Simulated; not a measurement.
A crystal relaxed with r2SCAN has space group P4/mmm (No. 123) and a = 3.651 Å, c = 5.033 Å.

```json
{"atom": "Xx", "site": "1a", "x": "0.0000", "y": "0.0000", "z": "0.0000"}
{"atom": "Cd", "site": "1b", "x": "0.0000", "y": "0.0000", "z": "0.5000"}
{"atom": "S", "site": "1d", "x": "0.5000", "y": "0.5000", "z": "0.5000"}
{"atom": "Cd", "site": "1c", "x": "0.5000", "y": "0.5000", "z": "0.0000"}
```

r2SCAN gives an indirect gap of 0.61 eV, from R to Γ; the least direct gap is 1.56 eV at Γ. With HSE06 the valence top lies at R and the conduction bottom at Γ, 1.13 eV higher; the smallest vertical gap, at Γ, is 2.24 eV. With PBE the valence top lies at R and the conduction bottom at Γ, 0.08 eV higher; the smallest vertical gap, at Γ, is 1.04 eV. (This is within a few times the smearing of 0.02 eV, so the filling near the edges can be smeared.) Meshes: r2SCAN 8×8×6, HSE06 6×6×4, PBE 8×8×6.

Question: Which element is Xx?
A. Se
B. Te
C. O

Answer: C. Xx is O: Cd₂SO, ordered on the rocksalt lattice (P4/mmm) with 4 atoms a cell. O is surrounded by 6 Cd at 2.52–2.58 Å; Cd is surrounded by 2 O at 2.52 Å and 4 S at 2.58 Å; S is surrounded by 6 Cd at 2.52–2.58 Å; Cd is surrounded by 2 S at 2.52 Å and 4 O at 2.58 Å.

All values are calculated for a non-magnetic cell, which may be hypothetical.

The runs are scalar-relativistic, without spin-orbit coupling.

The meshes of the hybrids are coarse, so their gaps aren't converged to the digits shown.

Wall times with 4 atoms in the input: PBE band structure, 5.9 s; r2SCAN single point, 10 s; r2SCAN relaxation, 23 s; PBE relaxation, 28 s; HSE06 single point, 96 s. They ran on 2 threads (processor not recorded). Launch command: `dft run input.yaml --threads 2 --pin off --max-ram 2211MiB --backend cpu --events-out ev --progress --plain --runs-dir out`. The times give a sense of scale, and aren't a controlled comparison. The program was a development build.
